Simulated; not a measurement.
## Structure optimisation: cadmium, bcc

All numbers below come from DFT, revPBE, plane waves (420 eV) with PAW, scalar-relativistic. The PAW files were generated under PBE, with cores re-solved for the functional.

k-point mesh 13×13×13, Fermi-Dirac smearing 0.1 eV, no spin polarisation. Cell and atoms relax.

Starting structure:

```yaml
crystal:
  lattice:
    - [-1.75401, 1.75401, 1.75401]
    - [1.75401, -1.75401, 1.75401]
    - [1.75401, 1.75401, -1.75401]
  atoms:
    - { symbol: Cd, position: [0.00000, 0.00000, 0.00000] }
```

Q: What cell does the relaxation end in?

A: Im-3m with a = 3.659 Å; 24.49 Å³ per atom against 21.59 at the start (13.5 %).

Q: How much energy does the relaxation gain?

A: 44.7 meV per atom.

Path of the relaxation (the plane waves are chosen anew near the end, which can shift the energy a little):

```
step  E − E(final) (meV/atom)  V (Å³/atom)  P (GPa)  max force (eV/Å)
   0                    44.69       21.585     5.74             0.000
   1                     1.08       24.204     0.38             0.000
   2                     0.84       24.415     0.10             0.000
   3                     0.84       24.494     0.00             0.000
   4                     0.00       24.494    -0.02             0.000
```

The revPBE relaxation behind this needed 4.4 s (wall time) on 2 threads (processor not recorded). The program was a development build.
